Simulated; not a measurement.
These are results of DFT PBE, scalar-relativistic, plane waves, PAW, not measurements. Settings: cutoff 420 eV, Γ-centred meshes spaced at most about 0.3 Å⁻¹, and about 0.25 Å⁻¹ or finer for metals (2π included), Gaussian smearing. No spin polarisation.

Temperature and zero-point effects are left out.

Two relaxed structures of ScBiTe3:

A.

```
Sc Bi Te
1.0
     4.17589    0.00000    0.00000
     0.00000    4.17589    0.00000
     0.00000    0.00000    9.51113
Sc Bi Te
1 1 3
Direct
  0.00000 0.00000 0.50000
  0.50000 0.50000 0.00000
  0.50000 0.50000 0.33637
  0.50000 0.50000 0.66363
  0.00000 0.00000 0.00000
```

B.

```
Sc Bi Te
1.0
     6.04945    0.00000    0.00000
     0.00000    6.04945    0.00000
     0.00000    0.00000    5.52549
Sc Bi Te
1 1 3
Direct
  0.50000 0.50000 0.00000
  0.00000 0.00000 0.00000
  0.00000 0.50000 0.00000
  0.50000 0.00000 0.00000
  0.50000 0.50000 0.50000
```

Question: Which would you expect to be lower, and how large is the difference?

Answer: They are level within the accuracy (1 meV/atom apart, with B the lower in these runs). A has space group P4/mmm (No. 123), 33.2 Å³/atom and no gap on its mesh; B has space group P4/mmm (No. 123), 40.4 Å³/atom and no gap. Counting Te atoms around Bi and Sc (those within 1.25 times the shortest such distance or 1.15 times the sum of covalent radii; a plus sign parts nearer from farther groups), A has Sc 8, Bi 6 and B has Sc 2+4, Bi 4. In A, around Sc lie 8 Te at 3.34 Å; Bi has 4 Te at 2.95 Å and 2 Te at 3.20 Å; Te on a site of symmetry 4mm has 1 Te at 3.11 Å, 1 Bi at 3.20 Å and 4 Sc at 3.34 Å; 1 more site not described. In B, Sc has 2 Te at 2.76 Å and 4 Te at 3.02 Å; Bi has 4 Te at 3.02 Å; around Te on a site of symmetry mmm lie 2 Bi at 3.02 Å and 2 Sc at 3.02 Å; 1 more site not described. Both come from invented guesses. The lowest form computed isn't among them: it has space group P4mm (No. 99), 34.5 Å³/atom and lies 48 meV/atom below the best shown.

For metals, differences of a few meV/atom aren't resolved. These runs have no spin–orbit coupling, which can matter for Bi and Te. Cells relaxed within their symmetry can be saddle points. Some candidate types were left out of the draw beforehand, so a known form may be missing.
